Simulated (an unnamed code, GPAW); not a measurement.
# CaBrCl with PBE in single-zeta orbitals from a Python script

These are simulated results from GPAW 26.7.0, not measurements. The cell was built from a prototype and was relaxed with r2SCAN in plane waves (unnamed code). It may be hypothetical. It is a single sheet, repeated along a and b, with vacuum along c. All runs are without spin polarisation.

In-plane lattice: a = 3.993 Å, b = 3.993 Å, γ = 120.0°; thickness between the outer nuclei 3.36 Å. Ca is surrounded by 3 Cl at 2.79 Å and 3 Br at 2.92 Å; Cl is surrounded by 3 Ca at 2.79 Å; Br is surrounded by 3 Ca at 2.92 Å.

The basis is minimal: single zeta, one radial function for each shell that the log's basis lists. It describes the filled bands fairly and the empty ones poorly.

Input script:

```python
import json
from ase import Atoms
from gpaw import GPAW, PW, FermiDirac

atoms = Atoms(['Ca', 'Cl', 'Br'],
              cell=[[3.992695, 0.0, -0.0], [-1.996348, 3.457775, -0.0], [-0.0, -0.0, 30.923855]],
              scaled_positions=[[0.333333, 0.666667, 0.293438], [0.666667, 0.333333, 0.344182], [0.666667, 0.333333, 0.235493]],
              pbc=True)
calc = GPAW(mode='lcao', basis='sz(dzp)', h=0.2, xc='PBE', kpts={'size': (6, 6, 1), 'gamma': True},
            occupations=FermiDirac(0.02), maxiter=100, legacy_gpaw=True, txt='gpaw.txt')
atoms.calc = calc
res = {'energy': atoms.get_potential_energy(force_consistent=True)}
res['electrons'] = calc.get_number_of_electrons()
res['k'] = calc.get_ibz_k_points().tolist()
res['levels'] = [calc.get_eigenvalues(kpt=i).tolist() for i in range(len(res['k']))]
points = [[0.0, 0.0, 0.0], [0.5, 0.0, 0.0], [0.333333, 0.333333, 0.0], [0.0, 0.5, 0.0]]
bands = calc.fixed_density(kpts=points, symmetry='off', txt='bands.txt')
res['points'] = [bands.get_eigenvalues(kpt=i).tolist() for i in range(len(points))]
json.dump(res, open('results.json', 'w'))
print('free energy (eV):', round(res['energy'], 5))
```

Command: `python run.py`.

The log gpaw.txt, trimmed of paths, versions and times, then the last line on the terminal. An iter line gives the energy in eV and the logarithms of the changes of orbitals (plane waves alone) and density (c: converged):

```
___ ___ ___ _ _ _
 |   |   |_  | | | |

 | | | | | . | | | |

 |__ |  _|___|_____|  26.7.0
 |___|_|

Input parameters:
  basis: sz(dzp)
  h: 0.2
  kpts: {gamma: True,
         size: (6, 6, 1)}
  maxiter: 100
  mode: lcao
  occupations: {fixmagmom: False,
                name: fermi-dirac,
                width: 0.02}
  xc: PBE

System changes: positions, numbers, cell, pbc, initial_charges, initial_magmoms

Initialize ...

species:
  Ca:
    name:    Calcium
    Z:       20.0
    valence: 10
    core:    10
    charge:  0.0  # [|e|]
    compensation charges:
      type: gauss
      rc: 0.37  # [Å]
      lmax: 2
    cutoffs:
      filter: 2.10  # [Å]
      core: 1.17  # [Å]
    projectors
    | kind |    occ | energy [eV] | rcut [Å] |

    |------|--------|-------------|----------|

    |   3s |  2.000 |     -47.086 |    1.175 |

    |   4s |  2.000 |      -3.766 |    1.175 |

    |   3p |  6.000 |     -28.008 |    1.154 |

    |    p |        |      -0.797 |    1.154 |

    |    d |        |       0.000 |    0.937 |

    LCAO basis set for Ca:
      Name: sz(dzp)
      Number of radial functions: 5
      Number of spherical harmonics: 13
        l=0, rc=3.8906 Bohr: 3s-sz confined orbital
        l=0, rc=10.7812 Bohr: 4s-sz confined orbital
        l=1, rc=4.4531 Bohr: 3p-sz confined orbital
        l=1, rc=13.9219 Bohr: 4p-sz confined orbital
        l=2, rc=8.8594 Bohr: 3d-sz confined orbital
      Number of RI-basis functions 0

  Cl:
    name:    Chlorine
    Z:       17.0
    valence: 7
    core:    10
    charge:  0.0  # [|e|]
    compensation charges:
      type: gauss
      rc: 0.25  # [Å]
      lmax: 2
    cutoffs:
      filter: 1.40  # [Å]
      core: 1.49  # [Å]
    projectors
    | kind |    occ | energy [eV] | rcut [Å] |

    |------|--------|-------------|----------|

    |   3s |  2.000 |     -20.689 |    0.794 |

    |   3p |  5.000 |      -8.594 |    0.794 |

    |    s |        |       6.523 |    0.794 |

    |    p |        |      18.617 |    0.794 |

    |    d |        |       0.000 |    0.794 |

    LCAO basis set for Cl:
      Name: sz(dzp)
      Number of radial functions: 2
      Number of spherical harmonics: 4
        l=0, rc=5.1719 Bohr: 3s-sz confined orbital
        l=1, rc=6.2656 Bohr: 3p-sz confined orbital
      Number of RI-basis functions 0

  Br:
    name:    Bromine
    Z:       35.0
    valence: 7
    core:    28
    charge:  0.0  # [|e|]
    compensation charges:
      type: gauss
      rc: 0.35  # [Å]
      lmax: 2
    cutoffs:
      filter: 1.98  # [Å]
      core: 2.38  # [Å]
    projectors
    | kind |    occ | energy [eV] | rcut [Å] |

    |------|--------|-------------|----------|

    |   4s |  2.000 |     -20.121 |    1.111 |

    |   4p |  5.000 |      -7.861 |    1.111 |

    |    s |        |       7.091 |    1.111 |

    |    p |        |      19.351 |    1.111 |

    |    d |        |       0.000 |    1.111 |

    LCAO basis set for Br:
      Name: sz(dzp)
      Number of radial functions: 2
      Number of spherical harmonics: 4
        l=0, rc=5.3594 Bohr: 4s-sz confined orbital
        l=1, rc=6.8125 Bohr: 4p-sz confined orbital
      Number of RI-basis functions 0

Reference energy: -101968.066357  # eV

Spin-paired calculation

Convergence criteria:
 Maximum [total energy] change in last 3 cyles: 0.0005 eV / valence electron
 Maximum integral of absolute [dens]ity change: 0.0001 electrons / valence electron
 Maximum integral of absolute [eigenst]ate change: 4e-08 eV^2 / valence electron
 Maximum number of scf [iter]ations: 100
 (Square brackets indicate name in SCF output, whereas a 'c' in
 the SCF output indicates the quantity has converged.)

Symmetries present (total): 1

  ( 1  0  0)
  ( 0  1  0)
  ( 0  0  1)

36 k-points: 6 x 6 x 1 Monkhorst-Pack grid + [1/12,1/12,0.000000]
20 k-points in the irreducible part of the Brillouin zone
       k-points in crystal coordinates                weights
   0:     0.00000000    0.00000000    0.00000000          1/36
   1:     0.00000000    0.16666667    0.00000000          2/36
   2:     0.00000000    0.33333333    0.00000000          2/36
   3:     0.00000000    0.50000000    0.00000000          1/36
   4:     0.16666667   -0.33333333    0.00000000          2/36
   5:     0.16666667   -0.16666667    0.00000000          2/36
   6:     0.16666667    0.00000000    0.00000000          2/36
   7:     0.16666667    0.16666667    0.00000000          2/36
   8:     0.16666667    0.33333333    0.00000000          2/36
   9:     0.16666667    0.50000000    0.00000000          2/36
          ...
  19:     0.50000000    0.50000000    0.00000000          1/36

Wave functions: LCAO
  Diagonalizer: Serial LAPACK
  Atomic Correction: dense with blas
  Data-type: complex

Occupation numbers: Fermi-Dirac:
  width: 0.0200  # eV

Eigensolver
   LCAO using direct dense diagonalizer

Densities:
  Coarse grid: 16*16*156 grid
  Fine grid: 32*32*312 grid
  Total Charge: 0.000000

Density mixing:
  Method: separate
  Backend: msr1
  Linear mixing parameter: 0.05
  old densities: 10
  Width of damping distribution: 1.1
  Damping of long wavelength oscillations: 20

Hamiltonian:
  XC and Coulomb potentials evaluated on a 32*32*312 grid
  Using the PBE Exchange-Correlation functional
  Interpolation: tri-quintic (5. degree polynomial)
  Poisson solver: FastPoissonSolver using
    Stencil: 8*3+1=25 point O(h^6) finite-difference Laplacian
    FFT axes: [np.int64(0), np.int64(1), np.int64(2)]
    FST axes: []

XC parameters: PBE with 2 nearest neighbor stencil

Total number of cores used: 1

Number of atoms: 3
Number of atomic orbitals: 21
Number of bands in calculation: 13
Number of valence electrons: 24
Bands to converge: occupied
Positions:
   0 Ca    -0.000002    2.305184    9.074234    ( 0.0000,  0.0000,  0.0000)
   1 Cl     1.996349    1.152591   10.643434    ( 0.0000,  0.0000,  0.0000)
   2 Br     1.996349    1.152591    7.282351    ( 0.0000,  0.0000,  0.0000)

Unit cell:
           periodic     x           y           z      points  spacing
  1. axis:    yes    3.992695    0.000000   -0.000000    16     0.2161
  2. axis:    yes   -1.996348    3.457775   -0.000000    16     0.2161
  3. axis:    yes   -0.000000   -0.000000   30.923855   156     0.1982

  Lengths:   3.992695   3.992695  30.923855
  Angles:   90.000000  90.000000 120.000008

Effective grid spacing dv^(1/3) = 0.2203

iter:   1   -10.285196        c
iter:   2   -10.271514        c -1.38
iter:   3   -10.200079        c -1.41
iter:   4   -10.201439        c -2.27
iter:   5   -10.201374c       c -2.97
iter:   6   -10.201353c       c -3.21
iter:   7   -10.201352c       c -4.30c

Converged after 7 iterations.

Energy contributions relative to reference atoms: (reference = -101968.066357)

Kinetic:        +24.364957
Potential:      -21.063332
External:        +0.000000
XC:             -13.698405
Entropy (-ST):   -0.000000
Local:           +0.195427
SIC:             +0.000000
--------------------------
Free energy:    -10.201352
Extrapolated:   -10.201352

Showing only first 2 kpts
 Kpt  Band  Eigenvalues  Occupancy
  0    10     -6.27656    2.00000
  0    11     -6.27519    2.00000
  0    12     -1.34764    0.00000

  1    10     -6.39765    2.00000
  1    11     -6.29603    2.00000
  1    12     -1.53317    0.00000

Fermi level: -3.53796

Gap: 4.282 eV
Transition (v -> c):
  (s=0, k=7, n=11, [0.17, 0.17, 0.00]) -> (s=0, k=19, n=12, [0.50, 0.50, 0.00])
Direct/indirect transitions are different
Direct gap: 4.282 eV
Transition at: (s=0, k=19, n=11, [0.50, 0.50, 0.00])

free energy (eV): -10.20135
```

The gap in the log is over the mesh alone; results.json adds the listed points. PBE in single-zeta orbitals gives a gap of 4.28 eV. On the same cell, plane-wave PBE (unnamed code, 12×12×1 k points and the special points) gives a gap of 4.26 eV and r2SCAN a gap of 4.70 eV; on shared hosts these took about 20 and 54 core-seconds on the 3-atom cell. Semilocal gaps usually lie below measured ones.

The runs are scalar-relativistic, without spin-orbit coupling.
